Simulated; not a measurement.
Equation of state of magnesium, omega (AlB2-type)

The calculation used DFT, PBE, plane waves (420 eV) with PAW, scalar-relativistic.

The cell is scaled uniformly from the relaxed one, with fractional coordinates and shape fixed. Energies are extrapolated to zero smearing, pressures are those at the given smearing. Magnetic state: spin not included.

```json
{"V (Å³/atom)": "20.502", "E − E₀ (meV/atom)": "42.6", "P (GPa)": "5.56"}
{"V (Å³/atom)": "21.434", "E − E₀ (meV/atom)": "17.2", "P (GPa)": "3.31"}
{"V (Å³/atom)": "22.366", "E − E₀ (meV/atom)": "3.8", "P (GPa)": "1.47"}
{"V (Å³/atom)": "23.298", "E − E₀ (meV/atom)": "0.0", "P (GPa)": "-0.04"}
{"V (Å³/atom)": "24.230", "E − E₀ (meV/atom)": "4.1", "P (GPa)": "-1.26"}
{"V (Å³/atom)": "25.162", "E − E₀ (meV/atom)": "14.7", "P (GPa)": "-2.26"}
{"V (Å³/atom)": "26.093", "E − E₀ (meV/atom)": "30.6", "P (GPa)": "-3.08"}
```

(1) Fit a third-order Birch-Murnaghan equation.

## Answers

(1) V₀ = 23.24 Å³/atom, B₀ = 34 GPa, B₀′ = 4.1.

Time and hardware: 7 timed runs behind this (PBE equation of state; inputs of 3 atoms) took 3.8 to 5.6 s of wall time each (median 4.7 s), on one thread (processor not recorded). The program was a development build.
